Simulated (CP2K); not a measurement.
## GaAs: one setting at a time in CP2K

Simulated with CP2K 2026.2. This is a test of settings. The cell was built from a prototype and was relaxed with r2SCAN in plane waves (unnamed code). Not every such cell is a known phase. All runs are without spin polarisation.

It is hexagonal, P6_3mc (No. 186); conventional cell a = 3.994 Å, c = 6.585 Å, 22.75 Å³ an atom. Ga is surrounded by 4 As at 2.45–2.46 Å; As is surrounded by 4 Ga at 2.45–2.46 Å.

The base run uses PBE in the DZVP-MOLOPT-SR basis.

```
&GLOBAL
 PROJECT run
 RUN_TYPE ENERGY_FORCE
 PRINT_LEVEL LOW
&END GLOBAL
&FORCE_EVAL
 METHOD QS
 STRESS_TENSOR ANALYTICAL
 &DFT
  BASIS_SET_FILE_NAME BASIS_MOLOPT
  POTENTIAL_FILE_NAME GTH_POTENTIALS
  &QS
   EXTRAPOLATION USE_GUESS
  &END QS
  &MGRID
   CUTOFF 500
   REL_CUTOFF 50
  &END MGRID
  &XC
   &XC_FUNCTIONAL PBE
   &END XC_FUNCTIONAL
  &END XC
  &KPOINTS
   SCHEME MONKHORST-PACK 5 5 3
   SYMMETRY F
   FULL_GRID F
  &END KPOINTS
  &SCF
   ADDED_MOS 10
   EPS_SCF 1e-6
   MAX_SCF 80
   &DIAGONALIZATION
   &END DIAGONALIZATION
   &MIXING
    METHOD BROYDEN_MIXING
    ALPHA 0.3
   &END MIXING
   &SMEAR
    METHOD FERMI_DIRAC
    ELECTRONIC_TEMPERATURE [K] 232
   &END SMEAR
   &PRINT
    &ITERATION_INFO
    &END ITERATION_INFO
   &END PRINT
  &END SCF
  &PRINT
   &BAND_STRUCTURE
    FILE_NAME bands.bs
    ADDED_MOS 6
    &KPOINT_SET
     UNITS B_VECTOR
     SPECIAL_POINT 0.00000000 0.00000000 0.00000000
     NPOINTS 0
    &END KPOINT_SET
    &KPOINT_SET
     UNITS B_VECTOR
     SPECIAL_POINT 0.50000000 0.00000000 0.00000000
     NPOINTS 0
    &END KPOINT_SET
    &KPOINT_SET
     UNITS B_VECTOR
     SPECIAL_POINT 0.33333333 0.33333333 0.00000000
     NPOINTS 0
    &END KPOINT_SET
    &KPOINT_SET
     UNITS B_VECTOR
     SPECIAL_POINT 0.00000000 0.00000000 0.50000000
     NPOINTS 0
    &END KPOINT_SET
    &KPOINT_SET
     UNITS B_VECTOR
     SPECIAL_POINT 0.50000000 0.00000000 0.50000000
     NPOINTS 0
    &END KPOINT_SET
    &KPOINT_SET
     UNITS B_VECTOR
     SPECIAL_POINT 0.33333333 0.33333333 0.50000000
     NPOINTS 0
    &END KPOINT_SET
   &END BAND_STRUCTURE
  &END PRINT
 &END DFT
 &SUBSYS
  &CELL
   A 3.99439242 0.00000000 0.00000000
   B -1.99719621 3.45924531 0.00000000
   C -0.00000000 0.00000000 6.58456638
  &END CELL
  &COORD
   SCALED
   Ga 0.33333333 0.66666667 0.00058884
   Ga 0.66666667 0.33333333 0.50058884
   As 0.33333333 0.66666667 0.37441116
   As 0.66666667 0.33333333 0.87441116
  &END COORD
  &KIND Ga
   BASIS_SET DZVP-MOLOPT-SR-GTH
   POTENTIAL GTH-PBE
  &END KIND
  &KIND As
   BASIS_SET DZVP-MOLOPT-SR-GTH
   POTENTIAL GTH-PBE
  &END KIND
 &END SUBSYS
 &PRINT
  &STRESS_TENSOR
  &END STRESS_TENSOR
  &FORCES
  &END FORCES
 &END PRINT
&END FORCE_EVAL
```

Command: `cp2k.psmp -i run.inp`. It took 16 s on 2 threads of Arm Neoverse V1, with other jobs on the host, peak memory 0.36 GiB.

It converged with a gap of 0.44 eV and a pressure of 3.74 GPa (positive in compression). Pressures on CP2K's grid carry noise of some tenths of a GPa.

Each further run moved one setting: KPOINTS (Monkhorst-Pack mesh); XC_FUNCTIONAL (functional, with the PBE potentials kept); CUTOFF (density grid cutoff in Ry); ALPHA (mixing weight); REL_CUTOFF (grid cutoff relative to the Gaussians, in Ry). Changes are from the base run, which isn't itself converged in every setting; energies of another Hamiltonian, functional, basis or charge aren't compared, and those at a high electronic temperature are mostly its entropy term. CP2K's gap is over the listed points.

| setting | how it ended | gap change (eV) | energy change (meV/atom) | pressure change (GPa) | time (s) |
| --- | --- | --- | --- | --- | --- |
| KPOINTS = 3x3x3 | converged | -0.01 | 134.5 | 0.78 | 14 |
| XC_FUNCTIONAL = OLYP | converged | 0.20 | – | 0.34 | 17 |
| CUTOFF = 200 | converged | -0.01 | -236.5 | 2.34 | 15 |
| ALPHA = 0.05 | converged | 0.00 | 0.0 | 0.00 | 22 |
| KPOINTS = 7x7x7 | converged | 0.00 | -16.4 | -0.03 | 28 |
| REL_CUTOFF = 10 (poor on purpose) | converged | 0.02 | -578.9 | 12.58 | 13 |

ALPHA = 0.05 changes nothing that matters here.

Spin-orbit coupling is left out.
